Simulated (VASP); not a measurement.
# InP (P6_3mc) in VASP: notebook

Runs on InP. Level: PBEsol. Tasks: single point, relaxation of cell and atoms.

Everything below comes from runs of VASP 6.6.1. Logs are shortened: lines on timing, memory, paths and dates and some standing lists are left out, and cuts for length are marked.

**1. The crystal as given**

The structure is hexagonal, space group P6_3mc (No. 186). The conventional cell has a = 4.149 Å, b = 4.149 Å, c = 6.809 Å, α = 90.00°, β = 90.00°, γ = 120.00°. In (site symmetry 3m) has 4 P at 2.54 to 2.55 Å as nearest neighbours. P (site symmetry 3m) is surrounded by 4 In at 2.54 to 2.55 Å.

The cell was built by a generator and needn't be a form met in nature.

**2. Single point, PBEsol**

File INCAR:

```
PREC = Accurate
ENCUT = 520
EDIFF = 1E-7
ISMEAR = 0
SIGMA = 0.02
LREAL = False
LASPH = True
NELM = 100
ALGO = Fast
ISIF = 2
LWAVE = False
LCHARG = False
GGA = PS
NBANDS = 26
```

File KPOINTS:

```
regular mesh
0
Gamma
  9 9 4
```

File POSCAR:

```
InP
1.0
    4.1493911266      0.0000000000      0.0000000000
   -2.0746955633      3.5934781259      0.0000000000
    0.0000000000      0.0000000000      6.8087748287
In P
2 2
Direct
    0.3333333333      0.6666666667      0.0011942559
    0.6666666667      0.3333333333      0.5011942559
    0.3333333333      0.6666666667      0.3758057441
    0.6666666667      0.3333333333      0.8758057441
```

Potentials or basis: VASP PAW PBE potentials, release 64 (In_d, P).

Launch:

```console
$ cat potpaw_PBE.64/In_d/POTCAR potpaw_PBE.64/P/POTCAR > POTCAR
$ mpirun -np 1 vasp_std > vasp.out
```

OUTCAR:

```text
PREC = Accurate
   ENCUT = 520
   EDIFF = 1E-7
   ISMEAR = 0
   LREAL = False
   LASPH = True
   NELM = 100
   ISIF = 2
   GGA = PS

 ion  position               nearest neighbor table
   1  0.333  0.667  0.001-   4 2.54   4 2.54   4 2.54   3 2.55
   2  0.667  0.333  0.501-   3 2.54   3 2.54   3 2.54   4 2.55
   3  0.333  0.667  0.376-   2 2.54   2 2.54   2 2.54   1 2.55
   4  0.667  0.333  0.876-   1 2.54   1 2.54   1 2.54   2 2.55

  LATTYP: Found a hexagonal cell.
 ALAT       =     4.1493911266
 C/A-ratio  =     1.6409093819

  Lattice vectors:

 A1 = (   4.1493911266,   0.0000000000,   0.0000000000)
 A2 = (  -2.0746955633,   3.5934781259,   0.0000000000)
 A3 = (   0.0000000000,   0.0000000000,   6.8087748287)

Analysis of symmetry for initial positions (statically):
=====================================================================
 Subroutine PRICEL returns:
 Original cell was already a primitive cell.

 Routine SETGRP: Setting up the symmetry group for a
 hexagonal supercell.

 Subroutine GETGRP returns: Found 12 space group operations
 (whereof  6 operations were pure point group operations)
 out of a pool of 24 trial point group operations.

The static configuration has the point symmetry C_3v.
 The point group associated with its full space group is C_6v.

Analysis of symmetry for dynamics (positions and initial velocities):
=====================================================================
 Subroutine PRICEL returns:
 Original cell was already a primitive cell.

 Routine SETGRP: Setting up the symmetry group for a
 hexagonal supercell.

 Subroutine GETGRP returns: Found 12 space group operations
 (whereof  6 operations were pure point group operations)
 out of a pool of 24 trial point group operations.

The dynamic configuration has the point symmetry C_3v.
 The point group associated with its full space group is C_6v.

 Subroutine INISYM returns: Found 12 space group operations
 (whereof  6 operations are pure point group operations),
 and found     1 'primitive' translations

----------------------------------------------------------------------------------------

                                     Primitive cell

  volume of cell :     101.5239

  direct lattice vectors                    reciprocal lattice vectors
     4.149391127  0.000000000  0.000000000     0.240999214  0.139140961  0.000000000
    -2.074695563  3.593478126  0.000000000     0.000000000  0.278281922  0.000000000
     0.000000000  0.000000000  6.808774829     0.000000000  0.000000000  0.146869301

  length of vectors
     4.149391127  4.149391127  6.808774829     0.278281922  0.278281922  0.146869301

  position of ions in fractional coordinates (direct lattice)
     0.333333333  0.666666667  0.001194256
     0.666666667  0.333333333  0.501194256
     0.333333333  0.666666667  0.375805744
     0.666666667  0.333333333  0.875805744

  ion indices of the primitive-cell ions
   primitive index   ion index
                 1           1
                 2           2
                 3           3
                 4           4

----------------------------------------------------------------------------------------

 KPOINTS: regular mesh

Automatic generation of k-mesh.
 Grid dimensions read from file:
 generate k-points for:    9    9    4

 Generating k-lattice:

  Cartesian coordinates                     Fractional coordinates (reciprocal lattice)
     0.026777690  0.015460107  0.000000000     0.111111111  0.000000000  0.000000000
     0.000000000  0.030920214  0.000000000     0.000000000  0.111111111  0.000000000
     0.000000000  0.000000000  0.036717325     0.000000000  0.000000000  0.250000000

  Length of vectors
     0.030920214  0.030920214  0.036717325

  Shift w.r.t. Gamma in fractional coordinates (k-lattice)
     0.000000000  0.000000000  0.000000000

 Subroutine IBZKPT returns following result:
 ===========================================

 Found     36 irreducible k-points:

 Following reciprocal coordinates:
            Coordinates               Weight
  0.000000  0.000000  0.000000      1.000000
  0.111111  0.000000  0.000000      6.000000
  0.222222  0.000000  0.000000      6.000000
  0.333333  0.000000  0.000000      6.000000
  0.444444  0.000000  0.000000      6.000000
  0.111111  0.111111  0.000000      6.000000
[... 16 lines left out ...]
  0.333333  0.222222  0.250000     24.000000
  0.333333  0.333333  0.250000      4.000000
 [... further k-points ...]
   k-points           NKPTS =     36   k-points in BZ     NKDIM =     36   number of bands    NBANDS=     26
   number of dos      NEDOS =    301   number of ions     NIONS =      4
   total plane-waves  NPLWV =  55296
   dimension x,y,z NGX =    32 NGY =   32 NGZ =   54
   dimension x,y,z NGXF=    64 NGYF=   64 NGZF=  108
   ions per type =               2   2
   NGX,Y,Z   is equivalent  to a cutoff of  12.82, 12.82, 13.18 a.u.
   NGXF,Y,Z  is equivalent  to a cutoff of  25.64, 25.64, 26.37 a.u.
 SYSTEM =  unknown system
   PREC   = accura    normal or accurate (medium, high low for compatibility)
   ISTART =      0    job   : 0-new  1-cont  2-samecut
   ICHARG =      2    charge: 1-file 2-atom 10-const
   ISPIN  =      1    spin polarized calculation?
   LNONCOLLINEAR =      F non collinear calculations
   LSORBIT =      F    spin-orbit coupling
   LASPH  =      T    aspherical Exc in radial PAW
   ENCUT  =  520.0 eV  38.22 Ry    6.18 a.u.   7.72  7.72 12.66*2*pi/ulx,y,z
   NELM   =    100;   NELMIN=  2; NELMDL= -5     # of ELM steps
   EDIFF  = 0.1E-06   stopping-criterion for ELM
   LREAL  =      F    real-space projection
   EDIFFG = 0.1E-05   stopping-criterion for IOM
   NSW    =      0    number of steps for IOM
   IBRION =     -1    ionic relax: 0-MD 1-quasi-New 2-CG
   NFREE  =      0    steps in history (QN), initial steepest desc. (CG)
   ISIF   =      2    stress and relaxation
   ISYM   =      2    0-nonsym 1-usesym 2-fastsym
   POTIM  = 0.5000    time-step for ionic-motion
   TEBEG  =    0.0;   TEEND  =   0.0 temperature during run
   PSTRESS=    0.0 pullay stress
   NELECT =      36.0000    total number of electrons
   NUPDOWN=      -1.0000    fix difference up-down
   EMIN   =  10.00;   EMAX   =-10.00  energy-range for DOS
   EFERMI =   0.00;   METHOD = LEGACY
   ISMEAR =     0;   SIGMA  =   0.02  broadening in eV -4-tet -1-fermi 0-gaus
   EFERMI_NEDOS =   21; number of points for ismear=-14 and -15
   IALGO  =     68    algorithm
   IMIX   =      4    mixing-type and parameters
     AMIX     =   0.40;   BMIX     =  1.00
     AMIX_MAG =   1.60;   BMIX_MAG =  1.00
  volume/ion in A,a.u.               =      25.38       171.28
  Fermi-wavevector in a.u.,A,eV,Ry     =   1.158741  2.189702 18.268267  1.342680
  Thomas-Fermi vector in A             =   2.295340
   LORBIT       =      0    0 simple, 1 ext, 2 COOP (PROOUT), +10 PAW based schemes
   GGA     = PS    functional components
   LHFCALC =     F    Hartree Fock is set to
   AEXX    =    0.0000 exact exchange contribution
   IVDW    =     0    specifies the selected vdW correction
   LEPSILON=     F    determine dielectric tensor
   LRPA    =     F    only Hartree local field effects (RPA)
 non-spin polarized calculation
 RMM-DIIS sequential band-by-band and
 Gauss-broadening in eV      SIGMA  =   0.02
  energy-cutoff  :      520.00
  volume of cell :      101.52
 maximum number of plane-waves:      2774
 NGX is ok and might be reduce to    32
   NGX = 15   NGY = 15   NGZ = 25

 number of electron      36.0000002 magnetization

 Free energy of the ion-electron system (eV)
  ---------------------------------------------------
  ext. energy  EPLUGINS =         0.00000000
  ---------------------------------------------------
  free energy    TOTEN  =       -18.29375248 eV

  energy without entropy =      -18.29375248  energy(sigma->0) =      -18.29375248

 E-fermi :   5.1518     XC(G=0):  -9.4350

 val. band max:        5.0435135659   @ k =   0.0000   0.0000   0.0000
 cond. band min:       5.6781269720   @ k =   0.0000   0.0000   0.0000
 fundamental gap:      0.6346134060
 Fermi energy:         5.1518335385

 k-point     1 :       0.0000    0.0000    0.0000
  band No.  band energies     occupation
      1      -9.2531      2.00000
      2      -9.1328      2.00000
      3      -9.1260      2.00000
      4      -9.1260      2.00000
      5      -9.1038      2.00000
      6      -9.1038      2.00000
[... 18 lines left out ...]
     25      10.4424      0.00000
     26      12.6884      0.00000

 k-point     2 :       0.1111    0.0000    0.0000
  band No.  band energies     occupation
      1      -9.2597      2.00000
      2      -9.1433      2.00000
      3      -9.1262      2.00000
      4      -9.1199      2.00000
      5      -9.0966      2.00000
      6      -9.0960      2.00000
[... 18 lines left out ...]
     25      10.8262      0.00000
     26      11.7994      0.00000

 k-point     3 :       0.2222    0.0000    0.0000
  band No.  band energies     occupation
      1      -9.2768      2.00000
      2      -9.1825      2.00000
      3      -9.1135      2.00000
      4      -9.1065      2.00000
      5      -9.0773      2.00000
      6      -9.0769      2.00000
[... 18 lines left out ...]
     25      11.1583      0.00000
     26      11.8741      0.00000

 k-point     4 :       0.3333    0.0000    0.0000
  band No.  band energies     occupation
      1      -9.2962      2.00000
      2      -9.2251      2.00000
      3      -9.1007      2.00000
      4      -9.0956      2.00000
      5      -9.0567      2.00000
      6      -9.0548      2.00000
[... 18 lines left out ...]
     25      11.7873      0.00000
     26      12.5207      0.00000

 k-point     5 :       0.4444    0.0000    0.0000
  band No.  band energies     occupation
      1      -9.3083      2.00000
      2      -9.2524      2.00000
      3      -9.0934      2.00000
      4      -9.0911      2.00000
      5      -9.0445      2.00000
      6      -9.0400      2.00000
[... 18 lines left out ...]
     25      12.2432      0.00000
     26      13.6884      0.00000

 k-point     6 :       0.1111    0.1111    0.0000
  band No.  band energies     occupation
      1      -9.2709      2.00000
      2      -9.1707      2.00000
      3      -9.1166      2.00000
      4      -9.1109      2.00000
      5      -9.0844      2.00000
      6      -9.0825      2.00000
[... 427 lines left out ...]
 k-point    21 :       0.4444    0.1111    0.2500
  band No.  band energies     occupation
      1      -9.2966      2.00000
      2      -9.2639      2.00000
      3      -9.0875      2.00000
      4      -9.0830      2.00000
      5      -9.0564      2.00000
      6      -9.0492      2.00000
[... 18 lines left out ...]
     25      12.5191      0.00000
     26      13.1018      0.00000

 k-point    22 :       0.2222    0.2222    0.2500
  band No.  band energies     occupation
      1      -9.2842      2.00000
      2      -9.2468      2.00000
      3      -9.0931      2.00000
      4      -9.0857      2.00000
      5      -9.0616      2.00000
      6      -9.0590      2.00000
[... 18 lines left out ...]
     25      11.2472      0.00000
     26      12.2736      0.00000

 k-point    23 :       0.3333    0.2222    0.2500
  band No.  band energies     occupation
      1      -9.2865      2.00000
      2      -9.2646      2.00000
      3      -9.0921      2.00000
      4      -9.0742      2.00000
      5      -9.0588      2.00000
      6      -9.0535      2.00000
[... 18 lines left out ...]
     25      12.0880      0.00000
     26      12.3905      0.00000

 k-point    24 :       0.3333    0.3333    0.2500
  band No.  band energies     occupation
      1      -9.2762      2.00000
      2      -9.2762      2.00000
      3      -9.0939      2.00000
      4      -9.0614      2.00000
      5      -9.0614      2.00000
      6      -9.0571      2.00000
[... 18 lines left out ...]
     25      12.6676      0.00000
     26      12.8906      0.00000

 [... further k-points ...]

------------------------ aborting loop because EDIFF is reached ----------------------------------------

  FORCE on cell =-STRESS in cart. coord.  units (eV):
  Direction    XX          YY          ZZ          XY          YZ          ZX
  --------------------------------------------------------------------------------------
  -------------------------------------------------------------------------------------
  Total       -0.0221059     -0.0221059     -0.0053165      0.0000000     -0.0000000     -0.0000000
  in kB       -0.3488597     -0.3488597     -0.0839013      0.0000000     -0.0000000     -0.0000000
  external PRESSURE =      -0.2605402 kB  Pullay stress =       0.0000000 kB

 VOLUME and BASIS-vectors are now :
 -----------------------------------------------------------------------------
  energy-cutoff  :      520.00
  volume of cell :      101.52
      direct lattice vectors                 reciprocal lattice vectors
     4.149391127  0.000000000  0.000000000     0.240999214  0.139140961  0.000000000
    -2.074695563  3.593478126  0.000000000     0.000000000  0.278281922  0.000000000
     0.000000000  0.000000000  6.808774829     0.000000000  0.000000000  0.146869301

 POSITION                                       TOTAL-FORCE (eV/Angst)
 -----------------------------------------------------------------------------------
     -0.00000      2.39565      0.00813         0.000000      0.000000     -0.001106
      2.07470      1.19783      3.41252        -0.000000     -0.000000     -0.001106
     -0.00000      2.39565      2.55878         0.000000      0.000000      0.001106
      2.07470      1.19783      5.96316         0.000000      0.000000      0.001106
 -----------------------------------------------------------------------------------
    total drift:                               -0.000000     -0.000000     -0.000454

  FREE ENERGIE OF THE ION-ELECTRON SYSTEM (eV)
  ---------------------------------------------------
  free  energy   TOTEN  =       -18.2937524793 eV

  energy  without entropy=      -18.2937524793  energy(sigma->0) =      -18.29375248
```

It took 2.3 min on 1 thread of Intel Xeon Platinum 8488C (Sapphire Rapids), shared host; peak memory 0.26 GiB.

Results:

* Free energy: -18.2938 eV
* Pressure: 0.0 GPa
* Band gap on the k mesh: 0.63 eV, direct

Caveat: the PAW data sets were made with another functional, which shifts forces and pressure a little; spin-orbit coupling is left out, which moves the levels of the heavy elements. Expect the measured gap to be larger: semilocal functionals such as PBEsol lack the derivative discontinuity.

(Part 1 of 2 ends here.)
